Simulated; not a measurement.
Structures of Cs$_{2}$Ti: which is lowest?

Plane-wave DFT with scalar-relativistic PAW potentials, cutoff 420 eV, Γ-centred meshes chosen by cell and gap, Gaussian smearing with energies taken to zero width. Every cell was relaxed (cell and atoms) in a run of its own, within the symmetry of its start. Functional: PBE.

Relaxed structures (starts from databases or built by putting these elements on another compound's sites):
A. Fm-3m, 3 atoms in the computed cell, a = 9.532 Å; sites (symmetry × multiplicity) Cs -43m × 8, Ti m-3m × 4; start: built
B. P-3m1, 3 atoms in the computed cell, a = 6.877 Å, c = 3.611 Å; sites (symmetry × multiplicity) Cs 3m. × 2, Ti -3m. × 1; start: built
C. I4/mmm, 3 atoms in the computed cell, a = 3.842 Å, c = 21.185 Å; sites (symmetry × multiplicity) Cs 4mm × 4, Ti 4/mmm × 2; start: built

Task: Rank them by energy. Could pressure change the order?

Result:
```csv
structure,group,E − E(lowest) (meV/atom),V (Å³/atom),gap on mesh (eV)
C,I4/mmm,0.0,52.13,0.00
B,P-3m1,52,49.30,0.00
A,Fm-3m,288,72.17,0.00
```

C is lowest, 52 meV/atom under B. B is denser by 2.83 Å³/atom, so pressure favours it: ΔE/ΔV, with ΔE in eV and 1 eV/Å³ = 160.2 GPa, gives about 2.9 GPa for equal enthalpy if both cells were rigid, a rough figure since the two compress differently. Other structures may lie lower than all of these, and vibrations aren't counted.

Spin-orbit coupling is left out, which matters for the bands of heavy elements.

Run times: 3 timed runs behind this (PBE cell relaxation; inputs of 3 atoms) took 65 s to 5.6 min of wall time each, on one thread of Arm Neoverse N1. Launch command: `dft run input.yaml --threads 1 --pin off --max-ram 2560MiB --backend cpu --events-out ev --progress --plain --runs-dir out`. The hosts were shared, so the times are rough. The program was a development build.
